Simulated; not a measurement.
# KLuS2 (NaFeO2 type): a single-point run

Aim: a sound single-point run of KLuS2 (NaFeO2 type). The structure is shown as the input types it.

Computed with an electronic-structure code (DFT PBE, scalar-relativistic, plane waves, PAW, unless a step's input says otherwise).

4 further runs of the same task are left out: 4 that didn't finish.

## Step 1: The structure to begin with

The structure is trigonal, space group R-3m (No. 166). Conventional cell: a = 3.974 Å, b = 3.974 Å, c = 22.049 Å, α = 90.00°, β = 90.00°, γ = 120.00°. Around K (site symmetry -3m) lie 6 S at 3.19 Å. Lu (site symmetry -3m) has 6 S at 2.72 Å as nearest neighbours. S (site symmetry 3m) is surrounded by 3 Lu at 2.72 Å and 3 K at 3.19 Å.

Coordinates:

```
K Lu S
1.0
     1.98690    1.14714    7.34983
    -1.98690    1.14714    7.34983
     0.00000   -2.29427    7.34983
K Lu S
1 1 2
Direct
  0.50000 0.50000 0.50000
  0.00000 0.00000 0.00000
  0.26711 0.26711 0.26711
  0.73289 0.73289 0.73289
```

## Step 2: The run

input.yaml

```yaml
crystal:
  lattice:
    - [1.986899628902, 1.147137035599, 7.3498256972]
    - [-1.986899628902, 1.147137035599, 7.3498256972]
    - [0.0, -2.294274071198, 7.3498256972]
  atoms:
    - { symbol: K, position: [0.5, 0.5, 0.5] }
    - { symbol: Lu, position: [0.0, 0.0, 0.0] }
    - { symbol: S, position: [0.2671107166, 0.2671107166, 0.2671107166] }
    - { symbol: S, position: [0.7328892834, 0.7328892834, 0.7328892834] }
basis:
  ecutwfc: 420
  ecutrho_ratio: 4
kpoints:
  mp_grid: { grid: [10, 10, 10] }
hamiltonian:
  xc: pbe
scf:
  occupations: { method: gaussian, width: 0.05 }
  max_iter: 100
output:
  forces: true
  stress: true
magnetization:
  spin_polarized: true
  initial_magnetization: 15
```

The run is started by

```console
> dft run input.yaml --threads 2 --pin off --max-ram 2662MiB --backend cpu --events-out ev --progress --plain --runs-dir out
```

Q: Will this input give a usable result? If not, why, and what should change?

This run ends as converged, with warnings (given moment on shells, seeded moment not kept). Its log warns: «where an SCF of this run starts from atoms to list the orders of its open shells, K (site 0, from 0) starts with 1.00 μB on its 4s shell ...»

The suspect setting: magnetization.spin_polarized is true; magnetization.initial_magnetization is 15. What could go wrong: unrealistic starting moment. The run ends with a total moment of 0.00 μB. It still converged here, which does not make the setting sound.

The test: delete magnetization.spin_polarized and magnetization.initial_magnetization (the default then holds).

Run time: one of the runs behind this, the PBE single point (4 atoms in its input), took 65 s of wall time on 2 threads of Arm Neoverse V1, with a peak memory of 0.96 GiB. The host was shared with other jobs. The program was a development build.
